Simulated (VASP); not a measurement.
Crystal: SrZrO3.

```
Sr Zr O
1.0
     4.14000    0.00000    0.00000
     0.00000    4.14000    0.00000
     0.00000    0.00000    4.14000
Sr Zr O
1 1 3
Direct
  0.00000 0.00000 0.00000
  0.50000 0.50000 0.50000
  0.50000 0.50000 0.00000
  0.00000 0.50000 0.50000
  0.50000 0.00000 0.50000
```

The cell was built by a generator and needn't be a form met in nature.

| Item | Value |
| --- | --- |
| Program | VASP 6.6.1 |
| Task | relaxation of cell and atoms |
| Functional | PBEsol |
| Dispersion | D3(BJ) |
| Potentials or basis | VASP PAW PBE potentials, release 64 (Sr_sv, Zr_sv, O) |
| Cutoff | 600 eV |
| k mesh | 8 × 8 × 8 |
| Occupations | gaussian, width 0.02 eV |
| Spin | no spin polarisation |

At the start: pressure -3.7 GPa; volume 14.19 Å³/atom.

Task: How do energy, volume and symmetry change on relaxing?

Result: Over 3 steps the energy falls by 3.7 meV/atom and the volume is 13.88 Å³/atom (-2.2 %); space group Pm-3m (No. 221, to 0.05 Å).

Step by step:
```tsv
step	energy change (eV)	largest force (eV/Å)	pressure (GPa)	volume (Å³)
1	0.0000	0.0000	-3.68	70.96
2	0.0050	0.0000	4.51	67.67
3	-0.0185	0.0000	-0.02	69.38
```

Final structure:
```
Sr Zr O
1.0
     4.10913    0.00000    0.00000
     0.00000    4.10913    0.00000
     0.00000    0.00000    4.10913
Sr Zr O
1 1 3
Direct
  0.00000 0.00000 0.00000
  0.50000 0.50000 0.50000
  0.50000 0.50000 0.00000
  0.00000 0.50000 0.50000
  0.50000 0.00000 0.50000
```

Caveat: the PAW data sets were made with another functional, which shifts forces and pressure a little.

Cost: the PBEsol+D3(BJ) cell relaxation behind this (5 atoms in its input) took 86 s (wall time) on 2 MPI ranks of Intel Xeon Platinum 8375C (Ice Lake). The command was `mpirun -np 2 vasp_std > vasp.out`. The host was shared with other jobs.
